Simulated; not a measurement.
## Relaxing GeS

Level of theory: DFT PBE, scalar-relativistic, plane waves, PAW. Cutoff 420 eV, Γ-centred k mesh, Gaussian smearing, no spin polarisation in the final step.

The start is a random cell of GeS with space group P31m (No. 157), drawn with lower limits on the distances.

```
Ge S
1.0
     6.14187    0.00000    0.00000
    -3.07093    5.31901    0.00000
     0.00000    0.00000    4.98599
Ge S
3 3
Direct
  0.75000 0.00000 0.85115
  0.25000 0.25000 0.85115
  0.00000 0.75000 0.85115
  0.25000 0.00000 0.66667
  0.00000 0.25000 0.66667
  0.75000 0.75000 0.66667
```

Cell and atoms relax at zero pressure; the relaxation can't lower the symmetry of the start. After a coarse first stage the cell is made exact in the group found at 0.06 Å.

Formation energies are uncorrected and refer to the elements' standard structures at the same level.

Q: Which crystal results?

A: It ends in P3m1 (No. 156). Conventional cell: a = 3.510 Å, c = 5.129 Å. Around Ge lie 3 S at 2.44 Å; around S lie 3 Ge at 2.44 Å.

```cif
data_structure
_symmetry_space_group_name_H-M 'P3m1'
_symmetry_Int_Tables_number 156
_cell_length_a 3.5097
_cell_length_b 3.5097
_cell_length_c 5.1292
_cell_angle_alpha 90.000
_cell_angle_beta 90.000
_cell_angle_gamma 120.000
_cell_volume 54.72
loop_
_atom_site_label
_atom_site_type_symbol
_atom_site_symmetry_multiplicity
_atom_site_Wyckoff_symbol
_atom_site_fract_x
_atom_site_fract_y
_atom_site_fract_z
_atom_site_occupancy
Ge1 Ge 1 a 0.00000 0.00000 0.89108 1
S1 S 1 c 0.66667 0.33333 0.62674 1
```

Q: What are its volume, energy, density and gap?

A: The volume per atom is 27.4 Å³. The density is 3.2 g/cm³, the energy over the elements is -0.226 eV/atom and the gap on the 12×12×6 mesh is 1.49 eV.

The final run used a 12×12×6 mesh on its 2-atom cell and 0.02 eV smearing. No dispersion correction is applied, so the spacing between layers, chains or molecules is poorly fixed, and with it the volume and density. Symmetry constrained the relaxation, so the result can be a saddle point.

This form isn't the usual stable structure of the compound.

Cost: 2 runs of about 1.2 core-minutes in all, on Intel Xeon 6975P-C (Granite Rapids) (shared hosts).